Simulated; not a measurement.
## Ti3W2: competing structures

Theory: DFT PBE, scalar-relativistic, plane waves, PAW. Settings: cutoff 420 eV, Γ-centred meshes spaced at most about 0.3 Å⁻¹, and about 0.25 Å⁻¹ or finer for metals (2π included), Gaussian smearing. No spin polarisation.

Formation energies are uncorrected and refer to the elements' standard structures at the same level.

All energies are static (0 K, no zero-point motion). The comparison covers the computed candidates alone. For metals, differences of a few meV/atom aren't resolved. Spin–orbit coupling, which can matter for W, is left out.

Invented guesses were relaxed alike, and ends that match in structure were merged. ΔE counts from the first row. Coordination counts all near atoms (those within 1.25 times the shortest distance at each site; a plus sign parts nearer from farther groups; a slash parts the counts of unlike sites). The ends were matched against large subsets of the Crystallography Open Database and the Materials Project, so a missing match doesn't prove that a structure is unreported.

```
#                   reached from  type and space group  atoms  Å³/atom      coordination  ΔE (meV/atom)  gap on mesh (eV)  in databases
1  Ti and W ordered on bcc sites        R-3m (No. 166)      5     16.3     Ti 8+6, W 8+6              0              0.00      no match
2  Ti and W ordered on bcc sites         Fmmm (No. 69)      5     16.5  Ti 14/8+6, W 8+6             24              0.00      no match
3  Ti and W ordered on bcc sites      I4/mmm (No. 139)      5     16.7   Ti 13/14, W 8+5             28              0.00      no match
4  Ti and W ordered on fcc sites      I4/mmm (No. 139)      5     16.6     Ti 4+8, W 4+8            153              0.00      no match
5              Hf3N2 type (R-3m)        R-3m (No. 166)      5     16.7       Ti 12, W 12            232              0.00      no match
6  Ti and W ordered on hcp sites    P6_3/mmc (No. 194)     10     16.7       Ti 12, W 12            239              0.00      no match
7            Al3Pt2 type (P-3m1)       P-3m1 (No. 164)      5     18.7  Ti 2+6/6+6, W 11            433              0.00      no match
8                    random cell      P6/mmm (No. 191)      5     23.9       Ti 8, W 1+1           1381              0.00      no match
9                    random cell       Pm-3m (No. 221)      5     20.1    Ti 2, W 6/12+8           1406              0.00      no match
```

The lowest: Space group R-3m (No. 166), trigonal, a = 4.545 Å, c = 13.692 Å. Ti on a site of symmetry 3m is surrounded by 4 W at 2.72–2.80 Å, 4 Ti at 2.76–2.82 Å, 3 Ti at 3.15 Å and 3 W at 3.21 Å; Ti on a site of symmetry -3m is surrounded by 2 W at 2.71 Å, 6 Ti at 2.76 Å and 6 W at 3.21 Å; W is surrounded by 5 Ti at 2.71–2.80 Å, 3 W at 2.76 Å and 6 Ti at 3.21 Å. Its energy over the elements is −0.01 eV/atom. The formation energy is too near zero to say whether this cell lies below the elements. An observed structure of this formula, if there is one, may be missing.

```yaml
crystal:
  lattice:
    - [2.27260, 1.31209, 4.56386]
    - [-2.27260, 1.31209, 4.56386]
    - [0.00000, -2.62418, 4.56386]
  atoms:
    - { symbol: Ti, position: [0.60304, 0.60304, 0.60304] }
    - { symbol: Ti, position: [0.39696, 0.39696, 0.39696] }
    - { symbol: Ti, position: [0.00000, 0.00000, 0.00000] }
    - { symbol: W, position: [0.19826, 0.19826, 0.19826] }
    - { symbol: W, position: [0.80174, 0.80174, 0.80174] }
```

The second: Space group Fmmm (No. 69), orthorhombic, a = 3.188 Å, b = 4.577 Å, c = 22.585 Å. Ti on a site of symmetry mmm is surrounded by 4 W at 2.74 Å, 4 Ti at 2.79 Å, 2 Ti at 3.19 Å and 4 W at 3.19 Å; around Ti on a site of symmetry mm2 lie 2 W at 2.70 Å, 6 Ti at 2.79–2.94 Å, 2 W at 3.16 Å, 2 Ti at 3.19 Å and 2 Ti at 3.37 Å; W is surrounded by 4 Ti at 2.70–2.74 Å, 4 W at 2.79 Å, 4 Ti at 3.16–3.19 Å and 2 W at 3.19 Å. Counting all near atoms, the first has Ti 8+6, W 8+6 and the second has Ti 14/8+6, W 8+6. Shaken at random and relaxed again, row 2 came back. Cells without such a test can be saddle points. Some candidate types were left out of the draw beforehand, so a known form may be missing.
